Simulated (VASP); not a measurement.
## Cr: single point with PBE

The system is Cr.

```
Cr
1.0
     1.36009    0.78525    1.85924
    -1.36009    0.78525    1.85924
     0.00000   -1.57050    1.85924
Cr
1
Direct
  0.00000 0.00000 0.00000
```

The cell was built by a generator and needn't be a form met in nature.

```
Program             : VASP 6.6.1
Task                : single point
Functional          : PBE
Potentials or basis : VASP PAW PBE potentials, release 64 (Cr_pv)
Cutoff              : 520 eV
k mesh              : 9 × 9 × 9
Occupations         : gaussian, width 0.1 eV
Spin                : no spin polarisation
```

```
Pressure               : -0.5 GPa
Band gap on the k mesh : none (metal or under the smearing width)
```

Stress tensor (GPa, compression positive):
```
-0.27  0.00  0.00
 0.00 -0.27  0.00
 0.00  0.00 -0.98
```

Levels at points of the mesh, in eV from the Fermi level:
```tsv
k point	band 3	band 4	band 5	band 6	band 7	band 8	band 9	band 10
(0.00, 0.00, 0.00)	-42.48	-7.70	-1.59	-1.59	0.67	1.34	1.34	7.29
```

Run time: 15 s on 1 thread of AMD EPYC 7R43 64-Core Processor (Zen 3), with other jobs on the host, peak memory 0.08 GiB.

Caveat: the run has no spin polarisation. Spin polarisation is off, so any magnetic state and its effect on volume and gap are missing.
